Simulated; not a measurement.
YbMn2Ge2 with kpoints.mp_grid.grid, scf.max_iter changed

Computed with a plane-wave PAW code (scalar-relativistic, PAW set soft_2): PBEsol, collinear spin, 420 eV cutoff, k-mesh 12×12×12. These are the settings of the reference run.

Cell:

```
Yb Mn Ge
1.0
    -1.93758    1.93758    5.35869
     1.93758   -1.93758    5.35869
     1.93758    1.93758   -5.35869
Yb Mn Ge
1 2 2
Direct
  0.00000 0.00000 0.00000
  0.75000 0.25000 0.50000
  0.25000 0.75000 0.50000
  0.38041 0.38041 0.00000
  0.61959 0.61959 0.00000
```

The reference run of this cell is solved again as a single point with these keys changed:

| key | reference run | changed run |
| --- | --- | --- |
| kpoints.mp_grid.grid | [12, 12, 12] | [1, 1, 1] |
| scf.max_iter | not typed | 75 |

Question: Does this change matter?

Answer: 

```
                                    quantity  reference run  changed run
energy, changed less reference (meV an atom)              0        857.6
                              pressure (GPa)            0.0          2.6
                        largest force (eV/Å)           0.00         3.25
                        gap on the mesh (eV)           0.00         0.09
                     moment of the cell (μB)           4.02         6.24
```

The energy moves by 858 meV an atom (4.29 eV for the cell). It took 25 iterations. The change was made on purpose as a fault (one k-point for a small cell); the changed values aren't properties of YbMn2Ge2. A gap taken on a mesh is an upper bound, since the band edges can lie between its points.

Caveats: the reference run: 4f shell without a U, which puts 4f levels too near the Fermi level; the reference run: open f or d shells may hold a state above the lowest; a single point, atoms not relaxed again; semilocal functionals make gaps too small and can close them.

Cost: of two timed runs behind this (inputs of 5 atoms), the shorter needed 0.7 s of wall time and the longer 20 s, on 8 threads of AMD EPYC 9R45 (Zen 5). For example: PBEsol cell relaxation, 20 s. Launch command: `dft run input.yaml --threads 8 --pin off --max-ram 14336MiB --backend cpu --events-out ev --progress --plain --runs-dir out`. The hosts were shared, and the program was a development build.
